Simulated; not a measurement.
**Structures of ZrC₃: which is lowest?**

Plane-wave DFT with scalar-relativistic PAW potentials, cutoff 420 eV, Γ-centred meshes chosen by cell and gap, Gaussian smearing with energies taken to zero width. Every cell was relaxed (cell and atoms) in a run of its own, within the symmetry of its start. Functional: PBE.

Relaxed structures (starts from databases or built by putting these elements on another compound's sites):
A. Pm-3n, 8 atoms in the computed cell, a = 4.304 Å; sites (symmetry × multiplicity) Zr m-3. × 2, C -4m.2 × 6; start: built
B. P6_3/mmc, 8 atoms in the computed cell, a = 4.284 Å, c = 5.856 Å; sites (symmetry × multiplicity) Zr -6m2 × 2, C -6m2 × 2 + 3m. × 4; start: built

Task: Rank them by energy. Could pressure change the order?

Result:
```tsv
structure	group	E − E(lowest) (meV/atom)	V (Å³/atom)	gap on mesh (eV)
B	P6_3/mmc	0.0	11.63	0.00
A	Pm-3n	569	9.97	0.00
```

B is lowest, 569 meV/atom under A. A is denser by 1.67 Å³/atom, so pressure favours it: ΔE/ΔV, with ΔE in eV and 1 eV/Å³ = 160.2 GPa, gives about 55 GPa for equal enthalpy if both cells were rigid; at such pressures compression changes ΔV much, so this is a scale only. Other structures may lie lower than all of these, and vibrations aren't counted.

Timing: of two timed runs behind this (PBE cell relaxation; inputs of 8 atoms), the shorter took 27 s of wall time and the longer 39 s, on one thread of Intel Xeon 6975P-C (Granite Rapids). Launch command: `dft run input.yaml --threads 1 --pin off --max-ram 2560MiB --backend cpu --events-out ev --progress --plain --runs-dir out`. The hosts were shared, and the program was a development build.
